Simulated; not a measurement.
ThS2 (fluorite structure)

Level of theory: DFT, PBE, scalar-relativistic, no spin polarisation; plane waves to 420 eV with PAW datasets, Γ-centred 6×6×6 mesh, 0.05 eV Gaussian smearing. The datasets are the program's generated set soft_2.

```yaml
crystal:
  lattice:
    - [0.00000, 3.33783, 3.33783]
    - [3.33783, 0.00000, 3.33783]
    - [3.33783, 3.33783, 0.00000]
  atoms:
    - { symbol: Th, position: [0.00000, 0.00000, 0.00000] }
    - { symbol: S, position: [0.25000, 0.25000, 0.25000] }
    - { symbol: S, position: [0.75000, 0.75000, 0.75000] }
```

The start was a prototype's sites filled with these elements. The Crystallography Open Database lists the compound in space group Pnma, so this is a trial structure.

The cell above was scaled in volume, its shape and atoms being fixed by the lattice's symmetry. Energies are counted from the cell above.

The cell is relaxed to zero pressure at this level.

```json
{"V (Å³/atom)": "23.428", "ΔE (meV/atom)": "22.81", "P from the stress (GPa)": "5.61"}
{"V (Å³/atom)": "23.800", "ΔE (meV/atom)": "11.76", "P from the stress (GPa)": "3.93"}
{"V (Å³/atom)": "24.296", "ΔE (meV/atom)": "2.84", "P from the stress (GPa)": "1.87"}
{"V (Å³/atom)": "24.791", "ΔE (meV/atom)": "0.00", "P from the stress (GPa)": "0.00"}
{"V (Å³/atom)": "25.287", "ΔE (meV/atom)": "2.66", "P from the stress (GPa)": "-1.69"}
{"V (Å³/atom)": "25.783", "ΔE (meV/atom)": "10.31", "P from the stress (GPa)": "-3.23"}
{"V (Å³/atom)": "26.527", "ΔE (meV/atom)": "30.12", "P from the stress (GPa)": "-5.26"}
{"V (Å³/atom)": "27.271", "ΔE (meV/atom)": "58.68", "P from the stress (GPa)": "-7.00"}
```

Do the energies and the pressures agree? Compare −ΔE/ΔV between neighbouring points (1 meV/Å³ = 0.1602 GPa) with the mean of their pressures.

| interval (Å³/atom) | −ΔE/ΔV (GPa) | mean P (GPa) |
| --- | --- | --- |
| 23.43 to 23.80 | 4.8 | 4.8 |
| 23.80 to 24.30 | 2.9 | 2.9 |
| 24.30 to 24.79 | 0.9 | 0.9 |
| 24.79 to 25.29 | -0.9 | -0.8 |
| 25.29 to 25.78 | -2.5 | -2.5 |
| 25.78 to 26.53 | -4.3 | -4.2 |
| 26.53 to 27.27 | -6.2 | -6.1 |
They differ by 0.03 GPa at most.

What do the two routes give for V0, B0 and B0′?

A third-order Birch–Murnaghan fit of the energies: V0 = 24.79 Å³/atom, B0 = 89 GPa, B0′ = 4.0. A polynomial of P in ln V, with B = −dP/d ln V at P = 0: V0 = 24.79 Å³/atom, B0 = 89 GPa, B0′ = 3.9.

B0·V0 = 88.8 GPa × 24.79 Å³ = 13.74 eV/atom sets the scale: near the minimum ΔE ≈ ½ B0 V0 x², with x = V/V0 − 1, and a pressure of 0.9 GPa squeezes the volume by about 1 %. At the ends of the curve: x = −5.5 % predicts 20.8 meV/atom and the run gives 22.8; x = +10.0 % predicts 68.7 meV/atom and the run gives 58.7. The curve is steeper than the parabola on the compressed side and flatter on the expanded side: the bulk modulus rises with pressure.

 Spin–orbit coupling, which matters for such heavy elements, is left out.

Cost: 8 of the runs behind this (PBE single point; inputs of 3 atoms) took 0.53 to 8.1 s of wall time each (median 0.56 s), on 2 threads of Intel Xeon 6975P-C (Granite Rapids). Launch command: `dft run input.yaml --threads 2 --pin off --max-ram 3072MiB --backend cpu --events-out ev --progress --plain --runs-dir out`. The hosts were shared, and the program was a development build.
